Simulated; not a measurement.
Theory: DFT PBE, scalar-relativistic, plane waves, PAW. All cells share a 420 eV cutoff and Γ-centred k meshes spaced at most about 0.3 Å⁻¹ (about 0.25 or finer for metals, 2π included). No spin polarisation in the final relaxations.

These are static total energies at zero pressure. All come from trial cells, and lower structures may exist.

Task: These unrelaxed guesses for Ta2Si2O are each relaxed within their symmetry. Order them by the energy at which they end, lowest first.
A.

```
Ta Si O
1.0
    -1.99786    2.51915    3.86170
     1.99786   -2.51915    3.86170
     1.99786    2.51915   -3.86170
Ta Si O
2 2 1
Direct
  0.69915 0.19915 0.50000
  0.30085 0.80085 0.50000
  0.74223 0.50000 0.24223
  0.25777 0.50000 0.75777
  0.00000 0.00000 0.00000
```

B.

```
Ta Si O
1.0
     2.28192    1.31747    4.93004
    -2.28192    1.31747    4.93004
     0.00000   -2.63494    4.93004
Ta Si O
2 2 1
Direct
  0.69550 0.69550 0.69550
  0.30450 0.30450 0.30450
  0.17035 0.17035 0.17035
  0.82965 0.82965 0.82965
  0.00000 0.00000 0.00000
```

C.

```
Ta Si O
1.0
     4.18503    0.00000    0.00000
    -2.09252    3.62434    0.00000
     0.00000    0.00000    5.75293
Ta Si O
2 2 1
Direct
  0.00000 0.00000 0.70776
  0.00000 0.00000 0.29224
  0.33333 0.66667 0.50000
  0.66667 0.33333 0.50000
  0.00000 0.00000 0.00000
```

D.

```
Ta Si O
1.0
     4.05129    0.00000    0.00000
     0.00000    4.05129    0.00000
     0.00000    0.00000    4.98110
Ta Si O
2 2 1
Cartesian
  0.0000 0.0000 2.0776
  2.0256 2.0256 4.4340
  2.0256 0.0000 3.6365
  0.0000 2.0256 3.6365
  2.0256 2.0256 1.8848
```

Result: D (ends in P4mm, 0 meV/atom), C (ends in P6/mmm, 30 meV/atom), B (ends in R-3m, 100 meV/atom), A (ends in Immm, 0.40 eV/atom).

These runs have no spin–orbit coupling, which can matter for Ta. With atoms moved at random, P6/mmm came back. Other cells relaxed within their symmetry can be saddle points. Some structure types and database cells were kept out of the candidates from the start, so a known form may be missing.

Time and hardware: 4 of the runs behind this (PBE cell relaxation; inputs of 5 atoms) took 37 to 78 s of wall time each, on one thread of Intel Xeon 6975P-C (Granite Rapids). Launch command: `dft run input.yaml --threads 1 --pin off --max-ram 2560MiB --backend cpu --events-out ev --progress --plain --runs-dir out`. The hosts were shared with other jobs. The program was a development build.
